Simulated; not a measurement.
**Charge transition levels of Mo started on a B site in zincblende BN**

Supercell of 64 atoms (a = 7.212 Å, b = 7.212 Å, c = 7.212 Å, α = 90.00°, β = 90.00°, γ = 90.00°), the single k point (¼, ¼, ¼) without its symmetry partners, the program with PAW and plane waves, without spin–orbit coupling. Each charge state was relaxed with PBEsol; other functionals are single points on PBEsol atoms; where several starts ran, each row takes the lowest. The valence top and gap of the host come from its small cell on a dense mesh, with the band extrema sought between the mesh points, lined up by the mean potential. Energies hold the monopole and alignment terms (assumed dielectric constant 7.1) and put the Fermi level at the host's valence top.

PBEsol (host gap 4.30 eV):

| charge | energy less that of q = +3 (eV) | moment (μB) | nearest atoms to the placed atom or the middle of the vacant sites (Å) |
| --- | --- | --- | --- |
| +3 | 0.000 | 0 (no spin) | N 1.79, N 1.79, N 1.79, N 1.89 |
| +2 | -0.413 | 1.0 | N 1.81, N 1.83, N 1.83, N 1.86 |
| +1 | 0.118 | 2.0 | N 1.85, N 1.85, N 1.85, N 1.88 |
| 0 | 3.268 | 1.0 | N 1.82, N 1.85, N 1.92, N 1.92 |
| −1* | 7.699 | 0 (no spin) | N 1.81, N 1.92, N 1.92, N 1.92 |

(1) Where do the PBEsol transition levels lie? A level (q/q′) is [E(q′) − E(q)]/(q − q′).

HSE06 (host gap 5.80 eV):

| charge | energy less that of q = +3 (eV) | moment (μB) | nearest atoms to the placed atom or the middle of the vacant sites (Å) |
| --- | --- | --- | --- |
| +3 | 0.000 | 0 (no spin) | N 1.79, N 1.79, N 1.79, N 1.89 |
| +2 | -0.178 | 1.0 | N 1.81, N 1.83, N 1.83, N 1.86 |
| +1 | 0.739 | 2.0 | N 1.85, N 1.85, N 1.85, N 1.88 |
| 0 | 4.780 | 1.0 | N 1.82, N 1.85, N 1.92, N 1.92 |
| −1 | 10.331 | 0 (no spin) | N 1.81, N 1.92, N 1.92, N 1.92 |

(2) Where do the HSE06 transition levels lie? A level (q/q′) is [E(q′) − E(q)]/(q − q′).

r²SCAN (host gap 5.01 eV):

```csv
charge,energy less that of q = +2 (eV),moment (μB),nearest atoms to the placed atom or the middle of the vacant sites (Å)
+2,0.000,1.0,"N 1.81, N 1.83, N 1.83, N 1.86"
+1,0.480,2.0,"N 1.85, N 1.85, N 1.85, N 1.88"
0,4.116,1.0,"N 1.82, N 1.85, N 1.92, N 1.92"
−1,9.119,0 (no spin),"N 1.81, N 1.92, N 1.92, N 1.92"
```

(3) Where do the r²SCAN transition levels lie? A level (q/q′) is [E(q′) − E(q)]/(q − q′).

(4) By HSE06 the formation energies against the elements at the valence top are 6.87 eV (q = +3), 6.69 eV (q = +2), 7.60 eV (q = +1), 11.65 eV (q = 0), 17.19 eV (q = −1). Which of these states is stable with the Fermi level 4.35 eV above the valence top?

* the charge sits partly or wholly in a band of the host, so this cell can't place a level with this state, and a match or miss with it says little.

A level within a few tenths of an eV of an edge may be shallow, or near the edge only because that functional's gap is too small. A cell of this size at one k point can't place a shallow carrier.

Semilocal functionals tend to spread a hole or an electron that a hybrid traps, and a hybrid on PBEsol atoms lacks the distortion that traps it.

The alignment term reaches 1.09 eV here, and the levels are uncertain by a good part of that.

By PBEsol the host's top filled band at this k point lies 0.38 eV below the valence top and its lowest empty band 1.15 eV above the conduction edge. A charge in those bands shifts the levels by as much, and the point-charge term doesn't apply to it.

A level outside the gap means that one of its two charge states isn't stable for a Fermi level in the gap, in this cell.

Answers

(1) Among the charges computed, from the valence top: (+3/+2) at -0.41 eV, below the gap; (+2/+1) at 0.53 eV; (+1/0) at 3.15 eV; (0/−1) at 4.43 eV (with a starred state), above the gap.

(2) Among the charges computed, from the valence top: (+3/+2) at -0.18 eV, below the gap; (+2/+1) at 0.92 eV; (+1/0) at 4.04 eV; (0/−1) at 5.55 eV.

(3) Among the charges computed, from the valence top: (+2/+1) at 0.48 eV; (+1/0) at 3.64 eV; (0/−1) at 5.00 eV.

(4) E(q) + q·E_F gives 19.92 eV (q = +3), 15.39 eV (q = +2), 11.95 eV (q = +1), 11.65 eV (q = 0), 12.84 eV (q = −1), so q = 0.

Wall time of the runs, where recorded: PBEsol single point (3 runs), 0.5 to 3.6 s each on 2 to 8 threads, plus one NVIDIA GB300 GPU for one of the runs; r2SCAN single point (7 runs), 0.9 to 31 s each on 2 to 8 threads, plus one NVIDIA GB300 GPU for one of the runs; PBEsol relaxation (5 runs, 64 atoms), 24 to 46 s each on 7 threads; HSE06 single point (8 runs), 52 s to 12 min each on 2 to 8 threads, plus one NVIDIA GB300 GPU for one of the runs. They ran on 2 to 8 threads of Arm Neoverse V2 (where recorded), plus one NVIDIA GB300 GPU for 3 of the runs. Launch command of the longest: `dft run in.yaml --threads 8 --pin off --max-ram 118750MiB --runs-dir r --events-out ev --progress --plain --backend cuda --devices 0,`. The times give a sense of scale, and aren't a controlled comparison. Some machines were shared, and the program was a development build.
